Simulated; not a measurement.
All numbers below come from an electronic-structure code, DFT PBE, scalar-relativistic, plane waves, PAW. Settings: cutoff 420 eV, Γ-centred meshes spaced at most about 0.3 Å⁻¹, and about 0.25 Å⁻¹ or finer for metals (2π included), Gaussian smearing. No spin polarisation.

Temperature and zero-point effects are left out.

Two forms of Sn₃F₂ were relaxed alike.

1.

```
CELL_PARAMETERS angstrom
3.66510 0.00000 0.00000
-1.83255 3.17407 0.00000
0.00000 0.00000 12.00700
ATOMIC_POSITIONS crystal
Sn 0.00000 0.00000 0.00000
Sn 0.33333 0.66667 0.60098
Sn 0.66667 0.33333 0.39902
F 0.66667 0.33333 0.90378
F 0.33333 0.66667 0.09622
```

2.

```
CELL_PARAMETERS angstrom
4.79443 0.00000 0.00000
-2.39722 4.15210 0.00000
0.00000 0.00000 5.86162
ATOMIC_POSITIONS crystal
Sn 0.00000 0.00000 0.00000
Sn 0.33333 0.66667 0.77512
Sn 0.66667 0.33333 0.22488
F 0.33333 0.66667 0.42142
F 0.66667 0.33333 0.57858
```

Problem. Which would you expect to be lower, and how large is the difference?

Solution. Cell 2 is lower, by 24 meV/atom. Cell 1 has space group P-3m1 (No. 164), 27.9 Å³/atom and no gap on its mesh; cell 2 has space group P-3m1 (No. 164), 23.3 Å³/atom and no gap. Counting F atoms around Sn (those within 1.25 times the shortest such distance or 1.15 times the sum of covalent radii; a plus sign parts nearer from farther groups; the shortest distance is added where it is long for a bond; a slash parts the counts of unlike sites), cell 1 has Sn 3 from 4.2 Å/6 from 2.4 Å and cell 2 has Sn 1/6+6 from 3.7 Å. In cell 1, around Sn on a site of symmetry -3m lie 6 F at 2.41 Å; around Sn on a site of symmetry 3m lie 3 Sn at 3.22 Å, 6 Sn at 3.67 Å and 3 F at 4.21 Å; F has 3 Sn at 2.41 Å, 3 F at 3.13 Å, 6 F at 3.67 Å, 3 Sn at 4.21 Å and 3 Sn at 4.39 Å. In cell 2, Sn on a site of symmetry -3m has 6 Sn at 3.07 Å; Sn on a site of symmetry 3m has 1 F at 2.07 Å, 3 F at 3.00 Å and 3 Sn at 3.07 Å; around F lies 1 Sn at 2.07 Å. Both come from invented guesses.

For metals, differences of a few meV/atom aren't resolved. Weakly bound directions are ill-defined at this level, which has no dispersion term (P-3m1 at 27.9 Å³/atom, P-3m1 at 23.3 Å³/atom), and this can change margins and order among such cells. Cells relaxed within their symmetry can be saddle points.
